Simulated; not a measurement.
The elements of this relaxed trial crystal are hidden behind letters.

```
lattice vectors (Å)
   5.3879    0.0000    0.0000
   0.0000    5.3879    0.0000
   0.0000    0.0000    5.3879
fractional positions
X 0.5000 0.5000 0.0000
X 0.5000 0.0000 0.5000
X 0.0000 0.5000 0.5000
Z 0.0000 0.0000 0.0000
Q 0.7540 0.7540 0.2460
Q 0.7540 0.2460 0.7540
Q 0.2460 0.7540 0.7540
Q 0.2460 0.2460 0.2460
```

All numbers below come from an electronic-structure code, DFT PBE, scalar-relativistic, plane waves, PAW. Settings of the last relaxation (8-atom cell): 420 eV, 6×6×6 k points, Gaussian smearing of 0.10 eV, no spin polarisation.

| Quantity | Value |
| --- | --- |
| Space group | P-43m (No. 215) |
| Conventional cell | a = 5.388 Å |
| Volume per atom | 19.55 Å³ |
| Density | 4.12 g/cm³ |
| Formation energy | −0.62 eV/atom |
| Gap on the 6×6×6 mesh of the 8-atom cell | 0 eV (a metal) |

Energies are uncorrected and count from the elements' standard states at the same level.

Q: X is a d-block element of period 4, Z is a d-block element of period 4 and Q is a p-block element of period 3. Which elements are they?

A: X = Zn, Z = Cu, Q = S, so the formula is Zn3CuS4. Density times volume gives a mean mass of 4.12 × 19.55/1.6605 = 48.5 u per atom, and this set has 48.5 u. Zn is surrounded by 4 S at 2.35 Å; Cu is surrounded by 4 S at 2.30 Å; S has 1 Cu at 2.30 Å and 3 Zn at 2.35 Å. Other sets within the hints have nearly the same mass, so mass alone doesn't settle it; this one was computed.

An odd number of electrons in the primitive cell allows no gap without spin; a larger cell or a magnetic state could open one. No Hubbard U is applied to the 3d shell of Cu. A later test with randomly moved atoms came back to the same energy, though modes that don't fit the test's cell weren't probed.

Timing: of two of the runs behind this (PBE cell relaxation; inputs of 8 atoms), the shorter needed 33 s of wall time and the longer 46 s, on one thread of Intel Xeon Platinum 8375C (Ice Lake). Launch command: `dft run input.yaml --threads 1 --pin off --max-ram 2560MiB --backend cpu --events-out ev --progress --plain --runs-dir out`. The hosts were shared, and the program was a development build.
